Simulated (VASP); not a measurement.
# From an unnamed-code input to VASP: MgSe (zincblende)

Unnamed-code input

```yaml
crystal:
  lattice:
    - [0.0, 2.973541485, 2.973541485]
    - [2.973541485, 0.0, 2.973541485]
    - [2.973541485, 2.973541485, 0.0]
  atoms:
    - { symbol: Mg, position: [0.0, 0.0, 0.0] }
    - { symbol: Se, position: [0.25, 0.25, 0.25] }
kpoints:
  mp_grid: { grid: [8, 8, 8] }
  band_path:
    path:
      - [0.0, 0.0, 0.0]
      - [0.5, 0.0, 0.5]
      - [0.5, 0.25, 0.75]
      - [0.375, 0.375, 0.75]
      - [0.5, 0.5, 0.5]
      - [0.625, 0.25, 0.625]
    npoints: 1
hamiltonian:
  xc: lda
scf:
  occupations: { method: fixed }
  n_extra_bands: 4
output:
  forces: true
  stress: true
  eigenvalues: true
```

Q: Which VASP files do the same job?

A: 

INCAR

```
LREAL = .FALSE.
EDIFF = 1E-7
ISMEAR = 0
LASPH = .TRUE.
LCHARG = .FALSE.
SIGMA = 0.01
NELM = 120
GGA = CA
NSW = 0
NBANDS = 11
ISIF = 2
PREC = Accurate
LWAVE = .FALSE.
ENCUT = 520
IBRION = -1
```

KPOINTS

```
KPOINTS created by Atomic Simulation Environment
0
Gamma
8 8 8
0 0 0
```

KPOINTS_OPT

```
special points
6
Reciprocal
0.0000000000 0.0000000000 0.0000000000 1
0.5000000000 0.0000000000 0.5000000000 1
0.5000000000 0.2500000000 0.7500000000 1
0.3750000000 0.3750000000 0.7500000000 1
0.5000000000 0.5000000000 0.5000000000 1
0.6250000000 0.2500000000 0.6250000000 1
```

POSCAR

```
Mg Se
 1.0000000000000000
     0.0000000000000000    2.9735414850465904    2.9735414850465904
     2.9735414850465904    0.0000000000000000    2.9735414850465904
     2.9735414850465904    2.9735414850465904    0.0000000000000000
 Mg  Se
   1   1
Cartesian
  0.0000000000000000  0.0000000000000000 -0.0000000000000000
  1.4867707425232952  1.4867707425232952  1.4867707425232952
```

VASP ran with the recommended LDA PAW datasets (8 valence electrons in the cell). Other inputs would serve too.

```
                            unnamed      VASP
gap between bands v and c   2.38 eV   2.40 eV
         least direct gap   2.38 eV   2.40 eV
                 pressure  -1.8 GPa  -1.9 GPa
```

The two codes use different PAW datasets and cutoffs. VASP's cell holds 8 valence electrons and the unnamed code's 26. LDA means the Perdew–Zunger form with relativistic exchange in VASP and the Perdew–Wang form in the unnamed code. The unnamed code's stress includes a Pulay correction; VASP's doesn't.
